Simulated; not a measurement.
Y started on an In site and Y started on an In site, 3.37 Å apart on the ideal sites in bixbyite In2O3, 80 atoms, charge 0 (first site at 0.534, 0.500, 0.250 in fractions of the cell)

All numbers come from an electronic-structure code (PAW, plane waves, no spin–orbit coupling) at the single k point (¼, ¼, ¼) without its symmetry partners. The atoms were relaxed with PBEsol in a fixed cell; other functionals are single points on those atoms unless said otherwise. The valence top and gap of the host come from its small cell on a dense mesh, with the band extrema sought between the mesh points, lined up by the mean potential, PBEsol gap 1.04 eV, HSE06 gap 2.59 eV, r²SCAN gap 1.65 eV.

Cell: a = 10.161 Å, b = 10.161 Å, c = 10.161 Å, α = 90.00°, β = 90.00°, γ = 90.00°.

Nearest atoms after relaxation, from the placed atom (for vacancies from the middle of the vacant sites): O at 2.19 Å, O at 2.19 Å, O at 2.24 Å, O at 2.24 Å, O at 2.29 Å, O at 2.29 Å, In at 3.36 Å, In at 3.39 Å.

Chemical potentials μ are those of reference phases of the elements at zero temperature by the same functional (the usual solids, diamond for C, grey Sn, and the molecules H2, N2, O2, F2, Cl2, Br2 and S8).

```
functional  E(defect) − E(host) − Σ nμ + q·E_VBM (eV)  monopole (eV)  alignment (eV)  formation energy at E_F = VBM (eV)  moment (μB)              wall time, shared host
    PBEsol                                      -9.42           0.00            0.00                               -9.42  0 (no spin)  4.8 s on NVIDIA GB200 (relaxation)
     HSE06                                     -10.07           0.00            0.00                              -10.07  0 (no spin)                24 s on NVIDIA GB200
    r²SCAN                                      -9.60           0.00            0.00                               -9.60  0 (no spin)               3.9 s on NVIDIA GB200
```

HSE06 one-electron levels near the gap (the ten most localised at most), from the host's valence top:

```tsv
level (eV)	spin	filling	atoms sharing it	element of the atom with most weight
-0.16	both	2.00	40.1	spread
-0.14	both	2.00	37.5	spread
-0.14	both	2.00	45.1	spread
-0.12	both	2.00	41.4	spread
-0.11	both	2.00	43.4	spread
-0.10	both	2.00	38.6	spread
-0.07	both	2.00	37.0	spread
-0.07	both	2.00	42.9	spread
-0.03	both	2.00	37.3	spread
0.02	both	2.00	40.5	spread
```

r²SCAN one-electron levels near the gap (the ten most localised at most), from the host's valence top:

```tsv
level (eV)	spin	filling	atoms sharing it	element of the atom with most weight
-0.15	both	2.00	41.0	spread
-0.14	both	2.00	43.8	spread
-0.13	both	2.00	36.7	spread
-0.12	both	2.00	40.9	spread
-0.10	both	2.00	40.9	spread
-0.09	both	2.00	39.6	spread
-0.07	both	2.00	43.5	spread
-0.06	both	2.00	36.7	spread
-0.02	both	2.00	37.3	spread
0.03	both	2.00	39.8	spread
```

All elements are taken at their own reference at once; growth conditions shift these energies, within the limits that competing phases set.

One k point and a cell of this size can leave errors of several tenths of an eV in such numbers.
